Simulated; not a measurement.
# ThRu2 (MgCu2 type): a single-point run

Wanted: a converged single-point run for ThRu2 (MgCu2 type), and a check of what comes out. The structure is shown as the input types it.

Program: an electronic-structure code. Level of theory: DFT PBE, scalar-relativistic, plane waves, PAW. These are calculated values, not measurements.

8 further runs of the same task are left out: 8 set aside as unsound or not needed.

**1. The structure to begin with**

It takes space group Fd-3m (No. 227, cubic). Conventional cell: a = 7.652 Å, b = 7.652 Å, c = 7.652 Å, α = 90.00°, β = 90.00°, γ = 90.00°. Th (site symmetry -43m) is surrounded by 12 Ru at 3.17 Å and 4 Th at 3.31 Å. Around Ru (site symmetry -3m) lie 6 Ru at 2.71 Å.

Coordinates:

```
Th Ru
1.0
     0.00000    3.82600    3.82600
     3.82600    0.00000    3.82600
     3.82600    3.82600    0.00000
Th Ru
2 4
Cartesian
  5.7390 5.7390 5.7390
  3.8260 3.8260 3.8260
  0.9565 0.9565 0.9565
  0.9565 2.8695 2.8695
  2.8695 0.9565 2.8695
  2.8695 2.8695 0.9565
```

**2. The run**

input.yaml

```yaml
crystal:
  lattice:
    - [0.0, 3.8260012757, 3.8260012757]
    - [3.8260012757, 0.0, 3.8260012757]
    - [3.8260012757, 3.8260012757, 0.0]
  atoms:
    - { symbol: Th, position: [0.75, 0.75, 0.75] }
    - { symbol: Th, position: [0.5, 0.5, 0.5] }
    - { symbol: Ru, position: [0.125, 0.125, 0.125] }
    - { symbol: Ru, position: [0.625, 0.125, 0.125] }
    - { symbol: Ru, position: [0.125, 0.625, 0.125] }
    - { symbol: Ru, position: [0.125, 0.125, 0.625] }
basis:
  ecutwfc: 420
  ecutrho_ratio: 4
kpoints:
  mp_grid: { grid: [6, 6, 6] }
hamiltonian:
  xc: pbe
scf:
  occupations: { method: fixed }
  max_iter: 100
output:
  forces: true
  stress: true
```

Started as:

```bash
dft run input.yaml --threads 8 --pin off --max-ram 12288MiB --backend cpu --events-out ev --progress --plain --runs-dir out
```

**Question.** How will this run end, and is anything wrong with its input?

The program finished normally, with warnings (band overlap at count, metallic iterate, unresolved pair at count). Its log warns: «a fill by count may have filled part of one level: at k-index 2 the highest filled band, 20.217804 eV, and the lowest empty band, 20.217804 eV, stand 1.066e-14 eV apart ...»

The suspect setting: scf.occupations.method is fixed; scf.occupations.width is missing. What could go wrong: fixed occupations where they can't hold. It still converged here, which does not make the setting sound.

The test: set scf.occupations.method to gaussian and scf.occupations.width to 0.05.

Run times: of two timed runs behind this (inputs of 6 atoms), the shorter took 1.1 s of wall time and the longer 1.4 s, on 8 threads of Arm Neoverse V2. Among them: PBE single point, 1.4 s. The hosts were shared with other jobs. The program was a development build.
